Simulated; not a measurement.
Method: DFT PBE, scalar-relativistic, plane waves, PAW. All cells share a 420 eV cutoff and Γ-centred k meshes spaced about 0.3 Å⁻¹ or finer (0.25 for metals, 2π included). No spin polarisation.

Relaxed structures of ZrTa3Ge4, with energies over the first row. Coordination counts Ge atoms around Ta and Zr (those within 1.25 times the shortest such distance or 1.15 times the sum of covalent radii, 1.27 where that leaves under three).

| # | form | sites | V (Å³/atom) | coordination | ΔE (meV/atom) |
| --- | --- | --- | --- | --- | --- |
| 1 | R3 | Zr 3a; Ta 9b; Ge 3a, 9b | 17.6 | Zr 7, Ta 7 | 0 |
| 2 | Pm | Zr 1a; Ta 1a, 1b, 1b; Ge 1a, 1b, 1b, 1a | 17.4 | Zr 7, Ta 7 | 113 |

A further structure, relaxed alike:

Space group Pmm2 (No. 25). a = 3.500 Å, b = 4.151 Å, c = 9.593 Å, α = 90.00°, β = 90.00°, γ = 90.00°
```tsv
atom	site	symmetry	x	y	z
Zr	1a	mm2	0.0000	0.0000	0.8596
Ta	1d	mm2	0.5000	0.5000	0.6338
Ta	1c	mm2	0.5000	0.0000	0.3630
Ta	1b	mm2	0.0000	0.5000	0.1413
Ge	1a	mm2	0.0000	0.0000	0.5824
Ge	1b	mm2	0.0000	0.5000	0.4123
Ge	1c	mm2	0.5000	0.0000	0.0930
Ge	1d	mm2	0.5000	0.5000	0.9148
```

Question: Place it among the others.

Answer: It is the highest, 141 meV/atom above row 1, with space group Pmm2 (No. 25) and 17.4 Å³/atom. Counting Ge atoms around Ta and Zr, this cell and row 1 both have Zr 7, Ta 7. This cell holds Ge–Ge chains (shortest 2.64 Å); in row 1 the shortest Ge–Ge distance is 3.19 Å. Zr has 7 Ge at 2.66–2.84 Å and 6 Ta at 3.41–3.47 Å; Ta on its first site is surrounded by 7 Ge at 2.69–2.76 Å, 4 Ta at 3.33–3.50 Å and 4 Zr at 3.47 Å; around Ta on its second site lie 7 Ge at 2.59–2.76 Å; around Ge on its first site lie 2 Ge at 2.64 Å, 1 Zr at 2.66 Å and 6 Ta at 2.74–2.76 Å; 4 more sites not described.

The k mesh leaves some 4 meV/atom of noise in the energy of each metallic cell. Spin–orbit coupling, which can matter for Ta, is left out. Trial moments fell under 0.15 μB along the way in R3, Pm and Pmm2; another start might hold them. Cells relaxed within their symmetry can be saddle points.

Wall-clock times, where recorded: PBE single point (3 runs, 8 atoms), 29 s to 1.9 min each on one thread; PBE cell relaxation (3 runs, 8 atoms), 3.3 to 15 min each on one thread; PBE phonon run, 9.7 min on 3 threads. They ran on Intel Xeon Platinum 8259CL (Skylake/Cascade Lake). Launch command of the longest: `dft run input.yaml --threads 1 --pin off --max-ram 2560MiB --backend cpu --events-out ev --progress --plain --runs-dir out`. Each time covers all that its run computed. The hosts were shared, and the program was a development build.
